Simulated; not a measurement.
**Calculated 113In NMR of the central transition for VInO₄**

Cell: an entry of the Crystallography Open Database (COD), ions relaxed with PBE at fixed cell.

Space group Cmcm (No. 63); a = 5.7650, b = 8.5420, c = 6.5920 Å.

| site | Wyckoff | site symmetry | x | y | z |
| --- | --- | --- | --- | --- | --- |
| V | 4c | m2m | 0.5000 | 0.8612 | 0.2500 |
| In | 4a | 2/m.. | 0.0000 | 0.0000 | 0.0000 |
| O5 | 8f | m.. | 0.5000 | 0.7502 | 0.0423 |
| O9 | 8g | ..m | 0.7553 | 0.9784 | 0.2500 |

One atom of each set is listed; the run and its k-mesh use a cell of 12 atoms with edges of 5.15, 5.15, 6.59 Å.

All values are calculated (DFT, r2SCAN, plane waves and PAW, scalar-relativistic, 500 eV cutoff, Γ-centred 5×5×4 k-points, Fermi–Dirac smearing 0.02 eV), not measured.

113In has I = 9/2 and Q = 761.0 mb (Pyykkö 2018); at 35.2 T its Larmor frequency is ν₀ = 329.7 MHz (from the bare nuclear moment; shielding lowers the observed one by a per cent or two). Only the quadrupole interaction is simulated: positions count from each site's isotropic chemical shift, and shift anisotropy, dipolar and J coupling are left out.

Task: Simulate the second-order pattern (static powder, Gaussian broadening 3 kHz) of site In (6 O at 2.15–2.18 Å).

Result: The calculation gives C_Q = 70.9 MHz and η = 0.51, so ν_Q = 2.95 MHz and the centre of gravity lies at -69.7 ppm (-23.0 kHz).

| offset (kHz) | height |
| --- | --- |
| -116.4 | 0 |
| -110.6 | 1 |
| -104.7 | 29 |
| -98.9 | 38 |
| -93.1 | 40 |
| -87.3 | 41 |
| -81.4 | 43 |
| -75.6 | 45 |
| -69.8 | 48 |
| -64.0 | 51 |
| -58.1 | 54 |
| -52.3 | 59 |
| -46.5 | 65 |
| -40.6 | 77 |
| -34.8 | 99 |
| -29.0 | 80 |
| -23.2 | 71 |
| -17.3 | 67 |
| -11.5 | 65 |
| -5.7 | 64 |
| 0.1 | 65 |
| 6.0 | 56 |
| 11.8 | 57 |
| 17.6 | 67 |
| 23.4 | 100 |
| 29.3 | 72 |
| 35.1 | 45 |
| 40.9 | 40 |
| 46.7 | 36 |
| 52.6 | 26 |
| 58.4 | 1 |
| 64.2 | 0 |

The largest force is 0.3 eV/Å, so the atoms aren't at the calculated equilibrium and relaxing them would move these values. Without spin–orbit coupling (the program notes it for In) the gradients can shift by some per cent, and by up to a factor of two, as the program warns.

The run behind this (12 atoms in its input) took 46 s on one thread of Intel Xeon Platinum 8259CL (Skylake/Cascade Lake). Launch command: `dft run input.yaml --threads 1 --pin off --max-ram 2560MiB --backend cpu --events-out ev --progress --plain --runs-dir out`. The host was shared, and the program was a development build.
